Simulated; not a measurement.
**Notes on K₂SnCl₆**

```xyz
9
Lattice="0.0000 5.0695 5.0695 5.0695 0.0000 5.0695 5.0695 5.0695 0.0000" Properties=species:S:1:pos:R:3 pbc="T T T"
Sn    0.0000    0.0000    0.0000
K     2.5347    2.5347    2.5347
K     7.6042    7.6042    7.6042
Cl    2.3827    5.0695    5.0695
Cl    5.0695    2.3827    5.0695
Cl    7.7563    5.0695    5.0695
Cl    5.0695    7.7563    5.0695
Cl    5.0695    5.0695    2.3827
Cl    5.0695    5.0695    7.7563
```

Method: PBE, no spin polarisation; PAW, plane waves to 420 eV, 5×5×5 Γ-centred mesh, fermi-dirac occupations (width 0.1 eV), atoms fixed.

- Charges: Bader charges in e: K +0.89, Sn +2.06, Cl -0.64. In the mean Sn gives up most and Cl takes most.
- Electronic structure: The gap is 3.16 eV, direct at the points sampled.
- Band edges: Within 0.7 eV of the edges, the states project mainly on Cl p (99 %) below the gap and on Cl p (47 %) and Sn s (40 %) above it.
- Forces: The largest is on Cl7 (and as large on other atoms): 1.10 eV/Å, components (0.00, -1.10, 0.00). It makes 180° with the line to a nearest neighbour, Sn1 at 2.38 Å, pointing away from it.

Origin: a known structure type with other elements, at an estimated volume, so it need not be a known compound. Caveats: no spin-orbit coupling, which can shift this gap by tenths of an eV.

The run behind this (9 atoms in its input) took 75 s of wall time on one thread (processor not recorded). The program was a development build.
